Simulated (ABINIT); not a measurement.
# CrN (P4/nmm) in ABINIT: single point with LDA

Aim: the single point of CrN with LDA.

Program: ABINIT 10.8.3 (patched build). These are calculated values, not measurements. Logs are shortened: lines on timing, memory, paths and dates and some standing lists are left out, and cuts for length are marked. The log counts tension as positive stress, the text compression.

## (1) The structure

The structure is tetragonal, space group P4/nmm (No. 129). Conventional cell: a = 3.243 Å, b = 3.243 Å, c = 4.748 Å, α = 90.00°, β = 90.00°, γ = 90.00°. Cr (site symmetry -4m2) is surrounded by 4 N at 2.06 Å and 4 Cr at 2.29 Å. N (site symmetry 4mm) has 4 Cr at 2.06 Å as nearest neighbours.

The cell was built by a generator and needn't be a form met in nature.

## (2) Single point, LDA, collinear spin, ferromagnetic start

run.abi reads:

```
# Pseudopotentials
pp_dirpath "./"
pseudos "Cr.upf, N.upf"

# Structure
acell 6.1275946189 6.1275946189 8.9719687889
rprim
     1.0000000000     0.0000000000     0.0000000000
     0.0000000000     1.0000000000     0.0000000000
     0.0000000000     0.0000000000     1.0000000000
ntypat 2
znucl 24 7
natom 4
typat 1 1 2 2
xred
     0.0000000000     0.0000000000     0.0000000000
     0.5000000000     0.5000000000     0.0000000000
     0.5000000000     0.0000000000     0.2670000000
     0.0000000000     0.5000000000     0.7330000000

# Plane-wave basis
ecut 1278.935154 eV

# k points
kptopt 1
ngkpt 6 6 4
nshiftk 1
shiftk 0.0 0.0 0.0

# Exchange and correlation
ixc 7

# Bands and occupations
nband 25
occopt 3
tsmear 0.05 eV

# Spin
nsppol 2
spinat
     0.0000000000     0.0000000000     3.0000000000
     0.0000000000     0.0000000000     3.0000000000
     0.0000000000     0.0000000000     0.0000000000
     0.0000000000     0.0000000000     0.0000000000

# SCF cycle
nstep 100
tolvrs 1.0e-10

# Output
iomode 3
prtwf 0
prteig 0
prtebands 0
prtden 1
prtvha 1
prtvclmb 1
prtpot 1
```

Potentials or basis: PseudoDojo NC SR LDA v0.4.1 standard.

On the command line:

```sh
> abinit run.abi > log 2>&1
```

run.abo:

```text
.Version 10.8.3 of ABINIT
 Symmetries : space group P4/n m m (#129); Bravais tP (primitive tetrag.)
================================================================================
 Values of the parameters that define the memory need of the present run
     intxc =       0    ionmov =       0      iscf =       7    lmnmax =       6
     lnmax =       6     mgfft =      60  mpssoang =       3    mqgrid =    3001
     natom =       4  nloc_mem =       1    nspden =       2   nspinor =       1
    nsppol =       2      nsym =      16    n1xccc =    2501    ntypat =       2
    occopt =       3   xclevel =       1
       mpw =        5211          nfft =       96000          nkpt =          30
================================================================================
================================================================================

--------------------------------------------------------------------------------
------------- Echo of variables that govern the present computation ------------
--------------------------------------------------------------------------------
 -outvars: echo values of preprocessed input variables --------
            acell      6.1275946189E+00  6.1275946189E+00  8.9719687889E+00 Bohr
              amu      5.19961000E+01  1.40067400E+01
             ecut      4.70000000E+01 Hartree
              ixc           7
         kptrlatt        6    0    0      0    6    0      0    0    4
          kptrlen      3.58878752E+01
            natom           4
            nband          25
            ngfft          40      40      60
             nkpt          30
           nspden           2
           nsppol           2
            nstep         100
             nsym          16
           ntypat           2
           occopt           3
        prtebands           0
           prteig           0
           prtpot           1
         prtvclmb           1
           prtvha           1
            prtwf           0
          spgroup         129
           spinat      0.0000000000E+00  0.0000000000E+00  3.0000000000E+00
                       0.0000000000E+00  0.0000000000E+00  3.0000000000E+00
                       0.0000000000E+00  0.0000000000E+00  0.0000000000E+00
                       0.0000000000E+00  0.0000000000E+00  0.0000000000E+00
           tolvrs      1.00000000E-10
           tsmear      1.83746611E-03 Hartree
            typat      1  1  2  2
           xangst      0.0000000000E+00  0.0000000000E+00  0.0000000000E+00
                       1.6212917139E+00  1.6212917139E+00  0.0000000000E+00
                       1.6212917139E+00  0.0000000000E+00  1.2676522983E+00
                       0.0000000000E+00  1.6212917139E+00  3.4801091185E+00
            xcart      0.0000000000E+00  0.0000000000E+00  0.0000000000E+00
                       3.0637973094E+00  3.0637973094E+00  0.0000000000E+00
                       3.0637973094E+00  0.0000000000E+00  2.3955156666E+00
                       0.0000000000E+00  3.0637973094E+00  6.5764531223E+00
             xred      0.0000000000E+00  0.0000000000E+00  0.0000000000E+00
                       5.0000000000E-01  5.0000000000E-01  0.0000000000E+00
                       5.0000000000E-01  0.0000000000E+00  2.6700000000E-01
                       0.0000000000E+00  5.0000000000E-01  7.3300000000E-01
            znucl       24.00000    7.00000

================================================================================

 chkinp: Checking input parameters for consistency.

================================================================================
== DATASET  1 ==================================================================

--- !DatasetInfo
iteration_state: {dtset: 1, }
dimensions: {natom: 4, nkpt: 30, mband: 25, nsppol: 2, nspinor: 1, nspden: 2, mpw: 5211, }
cutoff_energies: {ecut:  47.0, pawecutdg:  -1.0, }
electrons: {nelect:   3.80000000E+01, charge:   0.00000000E+00, occopt:   3.00000000E+00, tsmear:   1.83746611E-03, }
meta: {optdriver: 0, ionmov: 0, optcell: 0, iscf: 7, paral_kgb: 0, }
...

 Exchange-correlation functional for the present dataset will be:
  LDA: Perdew-Wang 92 LSD fit to Ceperley-Alder data - ixc=7
  J.P.Perdew and Y.Wang, PRB 45, 13244 (1992)

 Real(R)+Recip(G) space primitive vectors, cartesian coordinates (Bohr,Bohr^-1):
 R(1)=  6.1275946  0.0000000  0.0000000  G(1)=  0.1631962  0.0000000  0.0000000
 R(2)=  0.0000000  6.1275946  0.0000000  G(2)=  0.0000000  0.1631962  0.0000000
 R(3)=  0.0000000  0.0000000  8.9719688  G(3)=  0.0000000  0.0000000  0.1114583
 Unit cell volume ucvol=  3.3687424E+02 bohr^3
 Angles (23,13,12)=  9.00000000E+01  9.00000000E+01  9.00000000E+01 degrees
[... 99 lines left out ...]
 Radius=ratsph(iatom), smearing ratsm=  0.0000. Diff(up-dn)=approximate z local magnetic moment.
    Atom    Radius    up_density   dn_density  Total(up+dn)  Diff(up-dn)
    1 Cr   2.00000     5.967098     5.967096     11.934194     0.000002
    2 Cr   2.00000     5.967098     5.967096     11.934194     0.000002
    3  N   2.00000     2.433129     2.433129      4.866258     0.000000
    4  N   2.00000     2.433129     2.433129      4.866258     0.000000
 ------------------------------------------------------------------------------------------------------------
  Sum:                16.800454    16.800449     33.600903     0.000005
 Total magnetization (from the atomic spheres):                0.000005
 Total magnetization (exact up - dn):                          0.000006

================================================================================

 ----iterations are completed or convergence reached----

 Mean square residual over all n,k,spin=   18.051E-07; max=  58.191E-05
 reduced coordinates (array xred) for    4 atoms
       0.000000000000      0.000000000000      0.000000000000
       0.500000000000      0.500000000000      0.000000000000
       0.500000000000      0.000000000000      0.267000000000
       0.000000000000      0.500000000000      0.733000000000
 rms dE/dt=  3.3453E-01; max dE/dt=  8.1942E-01; dE/dt below (all hartree)
    1      -0.000000000000      0.000000000000      0.000000000000
    2       0.000000000000     -0.000000000000      0.000000000000
    3       0.000000000000      0.000000000000      0.819418202386
    4       0.000000000000      0.000000000000     -0.819418202386

 cartesian coordinates (angstrom) at end:
    1      0.00000000000000     0.00000000000000     0.00000000000000
    2      1.62129171388696     1.62129171388696     0.00000000000000
    3      1.62129171388696     0.00000000000000     1.26765229828505
    4      0.00000000000000     1.62129171388696     3.48010911851288

 cartesian forces (hartree/bohr) at end:
    1      0.00000000000000    -0.00000000000000     0.00000000000000
    2     -0.00000000000000     0.00000000000000     0.00000000000000
    3     -0.00000000000000    -0.00000000000000    -0.09133092431169
    4     -0.00000000000000    -0.00000000000000     0.09133092431169
 frms,max,avg= 3.7285694E-02 9.1330924E-02   0.000E+00  0.000E+00  0.000E+00 h/b

 cartesian forces (eV/Angstrom) at end:
    1      0.00000000000000    -0.00000000000000     0.00000000000000
    2     -0.00000000000000     0.00000000000000     0.00000000000000
    3     -0.00000000000000    -0.00000000000000    -4.69642495581565
    4     -0.00000000000000    -0.00000000000000     4.69642495581565
 frms,max,avg= 1.9173075E+00 4.6964250E+00   0.000E+00  0.000E+00  0.000E+00 e/A
 length scales=  6.127594618900  6.127594618900  8.971968788900 bohr
              =  3.242583427774  3.242583427774  4.747761416798 angstroms
 Fermi (or HOMO) energy (hartree) =   0.21210   Average Vxc (hartree)=  -0.42664
 Magnetization (Bohr magneton)=  5.68629683E-06
 Total spin up =  1.90000028E+01   Total spin down =  1.89999972E+01
 Eigenvalues (hartree) for nkpt=  30  k points, SPIN UP:
 kpt#   1, nband= 25, wtk=  0.00694, kpt=  0.0000  0.0000  0.0000 (reduced coord)
  -2.41626   -2.40118   -1.39047   -1.39047   -1.37249   -1.36080   -1.35200   -1.35200
  -0.31814   -0.27816    0.01898    0.03626    0.06059    0.06059    0.08374    0.13356
   0.13356    0.22632    0.24712    0.27008    0.28533    0.28533    0.29337    0.32993
   0.34647
      occupation numbers for kpt#   1
   1.00000    1.00000    1.00000    1.00000    1.00000    1.00000    1.00000    1.00000
   1.00000    1.00000    1.00000    1.00000    1.00000    1.00000    1.00000    1.00000
   1.00000    0.00043    0.00000    0.00000    0.00000    0.00000    0.00000    0.00000
   0.00000
 prteigrs : prtvol=0 or 1, do not print more k-points.

 Eigenvalues (hartree) for nkpt=  30  k points, SPIN DOWN:
 kpt#   1, nband= 25, wtk=  0.00694, kpt=  0.0000  0.0000  0.0000 (reduced coord)
  -2.41626   -2.40118   -1.39047   -1.39047   -1.37249   -1.36080   -1.35200   -1.35200
  -0.31814   -0.27816    0.01898    0.03626    0.06059    0.06059    0.08374    0.13356
   0.13356    0.22632    0.24712    0.27008    0.28533    0.28533    0.29337    0.32993
   0.34834
      occupation numbers for kpt#   1
   1.00000    1.00000    1.00000    1.00000    1.00000    1.00000    1.00000    1.00000
   1.00000    1.00000    1.00000    1.00000    1.00000    1.00000    1.00000    1.00000
   1.00000    0.00043    0.00000    0.00000    0.00000    0.00000    0.00000    0.00000
   0.00000
 prteigrs : prtvol=0 or 1, do not print more k-points.

--- !EnergyTerms
iteration_state     : {dtset: 1, }
comment             : Components of total free energy in Hartree
kinetic             :  9.00296660355381E+01
hartree             :  7.27603515113737E+01
xc                  : -3.18887134856005E+01
Ewald energy        : -1.06922546348998E+02
psp_core            :  5.10893238722959E+00
local_psp           : -2.12608369900249E+02
non_local_psp       : -1.50124393195156E+01
internal            : -1.98533119120222E+02
'-kT*entropy'       : -1.20527703028797E-03
total_energy        : -1.98534324397253E+02
total_energy_eV     : -5.40239418425853E+03
band_energy         : -2.52250374758494E+01
...

 Cartesian components of stress tensor (hartree/bohr^3)
  sigma(1 1)=  5.14453073E-04  sigma(3 2)=  0.00000000E+00
  sigma(2 2)=  5.14453073E-04  sigma(3 1)=  0.00000000E+00
  sigma(3 3)=  1.36123807E-03  sigma(2 1)=  0.00000000E+00

-Cartesian components of stress tensor (GPa)         [Pressure= -2.3440E+01 GPa]
- sigma(1 1)=  1.51357320E+01  sigma(3 2)=  0.00000000E+00
- sigma(2 2)=  1.51357320E+01  sigma(3 1)=  0.00000000E+00
- sigma(3 3)=  4.00490068E+01  sigma(2 1)=  0.00000000E+00

== END DATASET(S) ==============================================================
================================================================================

 -outvars: echo values of variables after computation  --------
            acell      6.1275946189E+00  6.1275946189E+00  8.9719687889E+00 Bohr
           etotal     -1.9853432440E+02
            fcart      2.8966293418E-31 -6.4369540928E-32  3.4694469520E-18
                      -9.6554311392E-32  1.9310862278E-31  3.4694469520E-18
                      -9.6554311392E-32 -6.4369540928E-32 -9.1330924312E-02
                      -9.6554311392E-32 -6.4369540928E-32  9.1330924312E-02
           strten      5.1445307290E-04  5.1445307290E-04  1.3612380726E-03
                       0.0000000000E+00  0.0000000000E+00  0.0000000000E+00
           xangst      0.0000000000E+00  0.0000000000E+00  0.0000000000E+00
                       1.6212917139E+00  1.6212917139E+00  0.0000000000E+00
                       1.6212917139E+00  0.0000000000E+00  1.2676522983E+00
                       0.0000000000E+00  1.6212917139E+00  3.4801091185E+00
             xred      0.0000000000E+00  0.0000000000E+00  0.0000000000E+00
                       5.0000000000E-01  5.0000000000E-01  0.0000000000E+00
                       5.0000000000E-01  0.0000000000E+00  2.6700000000E-01
                       0.0000000000E+00  5.0000000000E-01  7.3300000000E-01
 Calculation completed.
```

It took 10 min on 1 thread of Arm Neoverse V1, shared host; peak memory 0.19 GiB.

What came out:

* Free energy: -5402.3942 eV
* Pressure: -23.4 GPa
* Largest force: 4.696 eV/Å
* Band gap on the k mesh: none (metal or under the smearing width)
* Net moment: 0.00 μB per cell
* Valence electrons inside the program's atomic spheres: Cr 11.93; N 4.87

Forces on the atoms (eV/Å):
```
Cr   0.000  0.000  0.000
Cr   0.000  0.000  0.000
N    0.000  0.000 -4.696
N    0.000  0.000  4.696
```

Caveat: the starting moments collapsed, and a magnetic state may lie lower; so large a pressure means that the cell lies far from this level's equilibrium, or that cutoff or potentials fall short; forces of over 1 eV/Å show positions far from the minimum, so gaps and moduli don't describe the material at rest. With open d or f shells a metallic result of LDA can be an artefact of self-interaction; +U or a hybrid may open a gap.
